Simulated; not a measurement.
A free-standing puckered monolayer of PAs at its r2SCAN geometry, run in a PAW code at 3 levels of theory. Note: simulated data, non-magnetic, for a generated structure that need not be the stable one.

The PBE+SOC input:
```yaml
crystal:
  lattice:
    - [4.7022520427, 0.0, 0.0]
    - [0.0, 3.4716105722, 0.0]
    - [0.0, 0.0, 28.0432856028]
  atoms:
    - { symbol: P, position: [0.069790094, 0.0, 0.3764828787] }
    - { symbol: As, position: [0.4050049769, 0.5, 0.3804526481] }
    - { symbol: As, position: [0.5949950231, 0.5, 0.2970713863] }
    - { symbol: P, position: [0.930209906, 0.0, 0.3010411557] }
  periodic: [true, true, false]
kpoints:
  mp_grid: { grid: [6, 8, 1] }
  band_path:
    path: [[0.0, 0.0, 0.0], [0.5, 0.0, 0.0], [0.5, 0.5, 0.0], [0.0, 0.5, 0.0]]
    npoints: 1
hamiltonian:
  xc: pbe
scf:
  occupations: { method: fermi_dirac, width: 0.02 }
  n_extra_bands: 10
magnetization:
  noncollinear: true
  spin_orbit: true
output:
  forces: true
  stress: true
  eigenvalues: true
  write_density: true
  write_potential: true
  elf: true
  volumetric_format: npy
```

Main results, then, where recorded, the levels near the gap in eV from the Fermi energy (columns number the bands from 0), one row a point of the path (Γ, X, S, Y):
```
Crystal: 4 atoms, lattice volume = 457.789 Å³
Symmetry: 4 space group operations + 4 with time reversal
Magnetic group: BNS 10.43 (UNI 50)
```
```
Basis set: ecut = 420 eV, 8909 PW (Γ)
Bands: 50, of which v1, the nominal top of the filled ones, is band 40 counted from 1 (39 counted from 0)
k-points: 20 of 48
Free energy (F): -11223.662849 eV
Fermi energy:    -4.412088 eV
--- Forces (eV/Å), atoms counted from 1 ---
  atom   1  P     -0.26216      0.00000      0.12826
  atom   2  As      0.24143      0.00000      0.22190
  atom   3  As    -0.24143      0.00000    -0.22190
  atom   4  P       0.26216      0.00000    -0.12826
--- 2D stress c σ (N/m, compression-positive) ---
        0.999574       0.000000       0.000000
        0.000000       0.924995       0.000000
        0.000000       0.000000       0.000000
  P = ½ c Tr σ = 0.9623 N/m
```
```tsv
band_32	band_33	band_34	band_35	band_36	band_37	band_38	band_39	band_40	band_41	band_42	band_43	band_44	band_45
-3.463	-3.463	-1.983	-1.983	-1.791	-1.791	-0.478	-0.478	0.477	0.477	1.383	1.383	2.109	2.109
-2.795	-2.795	-2.383	-2.383	-1.572	-1.572	-1.202	-1.202	1.221	1.221	1.593	1.593	2.809	2.809
-4.893	-4.893	-4.594	-4.594	-1.679	-1.679	-1.523	-1.523	1.906	1.906	2.179	2.179	3.561	3.561
-3.143	-3.143	-2.805	-2.805	-2.461	-2.461	-2.029	-2.029	0.772	0.772	0.932	0.932	1.645	1.645
```

The PBE+SOC gap is direct at Γ: 0.95 eV.

Problem. In the first input these blocks are replaced (the band path and keys that only write files left aside):
```yaml
hamiltonian:
  xc: r2scan
scf:
  occupations: { method: fixed }
  n_extra_bands: 5
```
(magnetization left out)
What comes out?

Solution.
```
Basis set: ecut = 500 eV, 11715 PW (Γ)
Bands: 25, of which v1, the nominal top of the filled ones, is band 20 counted from 1 (19 counted from 0)
k-points: 20 of 48
Free energy (F): -11247.215132 eV
Fermi energy:    -5.097728 eV
--- Forces (eV/Å), atoms counted from 1 ---
  atom   1  P     -0.00379      0.00000      0.00058
  atom   2  As      0.00590      0.00000      0.00113
  atom   3  As    -0.00590      0.00000    -0.00113
  atom   4  P       0.00379      0.00000    -0.00058
--- 2D stress c σ (N/m, compression-positive) ---
        0.060172       0.000000       0.000000
        0.000000      -0.099540       0.000000
        0.000000       0.000000       0.000000
  P = ½ c Tr σ = -0.0197 N/m
```
```tsv
band_16	band_17	band_18	band_19	band_20	band_21	band_22
-3.154	-1.516	-1.419	0.000	1.153	2.169	2.884
-2.459	-2.020	-1.127	-0.737	2.010	2.381	3.593
-4.552	-4.303	-1.234	-1.133	2.624	2.951	4.333
-2.793	-2.456	-2.055	-1.580	1.510	1.690	2.411
```
The r2SCAN gap is direct at Γ: 1.15 eV. The mean stress is close to zero (-0.02 N/m).

Problem. Another run on the same cell gave
```
Basis set: ecut = 420 eV, 8909 PW (Γ)
Bands: 25, of which v1, the nominal top of the filled ones, is band 20 counted from 1 (19 counted from 0)
k-points: 12 of 24
hybrid outer 1: dexx = +2.275e-2 eV, tail = 1.58e-4 eV
hybrid outer 2: dexx = +6.105e-6 eV, tail = 1.06e-7 eV, Δε = 3.98e-3 eV, ΔF = 3.62e-3 eV/Å
hybrid outer 3: dexx = +7.328e-10 eV, tail = 1.64e-9 eV, Δε = 3.71e-5 eV, ΔF = 8.32e-5 eV/Å
Free energy (F): -11226.806628 eV
Fermi energy:    -5.671166 eV
--- Forces (eV/Å), atoms counted from 1 ---
  atom   1  P     -0.01370      0.00000    -0.09174
  atom   2  As      0.01213      0.00000    -0.12697
  atom   3  As    -0.01213      0.00000      0.12697
  atom   4  P       0.01370      0.00000      0.09174
--- 2D stress c σ (N/m, compression-positive) ---
       -0.398003       0.000000       0.000000
        0.000000      -0.393781       0.000000
        0.000000       0.000000       0.000000
  P = ½ c Tr σ = -0.3959 N/m
```
```tsv
band_16	band_17	band_18	band_19	band_20	band_21	band_22
-3.268	-1.641	-1.420	0.000	2.284	3.269	4.130
-2.521	-2.052	-1.134	-0.724	3.083	3.489	4.776
-4.957	-4.501	-1.375	-1.162	3.827	4.144	5.698
-2.993	-2.549	-2.157	-1.742	2.636	2.785	3.475
```
Which level of theory and mesh gave it?

Solution. It is PBE0, judged by the exchange loop and the size of the gap (a near hybrid could fit too), on 4×6×1; the blocks that differ from the first input, but for the band path:
```yaml
kpoints:
  mp_grid: { grid: [4, 6, 1] }
hamiltonian:
  xc: pbe0
scf:
  occupations: { method: fixed }
  n_extra_bands: 5
```
(magnetization left out)
PBE0 gives a direct gap of 2.28 eV at Γ. The mean stress, -0.4 N/m, is small, and the program warns that its thresholds are loose for a hybrid's stress.

Small level splittings and stresses of the hybrids carry the error of their coarser meshes.

Totals of different functionals, or with and without spin-orbit coupling, can't be compared.

Only the levels marked +SOC include spin-orbit coupling.

The meshes of the hybrids are coarse, so their gaps aren't converged to the digits shown.

Timing: 6 timed runs behind this (inputs of 4 atoms) took 12 to 56 s of wall time each (median 21 s), on 2 threads of AMD EPYC 7R13 (Zen 3), plus one NVIDIA H100 GPU for 4 of the runs. Of these: PBE band structure, 12 s on 2 threads; r2SCAN relaxation, 20 s on one NVIDIA H100 GPU, with 2 threads; r2SCAN single point, 22 s on 2 threads; PBE relaxation, 54 s on one NVIDIA H100 GPU, with 2 threads; PBE0 single point, 56 s on one NVIDIA H100 GPU, with 2 threads. The times give a sense of scale, and aren't a controlled comparison. The hosts were shared, and the program was a development build.
